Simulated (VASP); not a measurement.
Set up this calculation in VASP 6.6.1, as the native input.

* Task: relaxation of the atoms
* Functional: PBE
* Potentials or basis: VASP PAW PBE potentials, release 64 (Br, Cs_sv)
* Cutoff: 520 eV
* k mesh: 1 × 1 × 1
* Occupations: gaussian, width 0.01 eV
* Spin: no spin polarisation
* Further INCAR settings: ALGO = Normal; EDIFF = 1e-06; IBRION = 2; EDIFFG = -0.01; NSW = 60

The structure of BrCs lies in POSCAR:

```
CsBr
1.0
    9.0000000000      0.0000000000      0.0000000000
    0.0000000000      9.0000000000      0.0000000000
    0.0000000000      0.0000000000     13.0000000000
Br Cs
1 1
Direct
    0.5002440000      0.5008670000      0.3853120000
    0.5001400000      0.5010770000      0.6187280000
```

The cell isn't the ideal one: atoms moved at random, drawn with an rms of 0.02 Å.

One way to write it, as run:

INCAR

```
SYSTEM = CsBr
ALGO = Normal
EDIFF = 1E-6
EDIFFG = -0.01
ENCUT = 520
GGA = PE
IBRION = 2
ISIF = 2
ISMEAR = 0
LASPH = .True.
LCHARG = .False.
LREAL = .False.
LWAVE = .False.
NELM = 60
NSW = 60
PREC = Accurate
SIGMA = 0.01
```

KPOINTS

```
k-points
0
Gamma
  1 1 1
  0 0 0
```

Potentials or basis: VASP PAW PBE potentials, release 64 (Br, Cs_sv).

Command:

```sh
$ cat potpaw_PBE.64/Br/POTCAR potpaw_PBE.64/Cs_sv/POTCAR > POTCAR
$ mpirun -np 1 vasp_gam > vasp.out
```

It gave:

| Quantity | Value |
| --- | --- |
| Energy gained by relaxing | 1.9 meV/atom |
| Ionic steps | 3 |
| Largest force after relaxing | 0.005 eV/Å |
| Gap between the frontier levels | 2.80 eV |

Caveat: spin-orbit coupling is left out, which moves the levels of the heavy elements.

Run time: 2.1 min on 1 thread of Intel(R) Xeon(R) Platinum 8559C (Emerald Rapids), with other jobs on the host, peak memory 0.95 GiB.
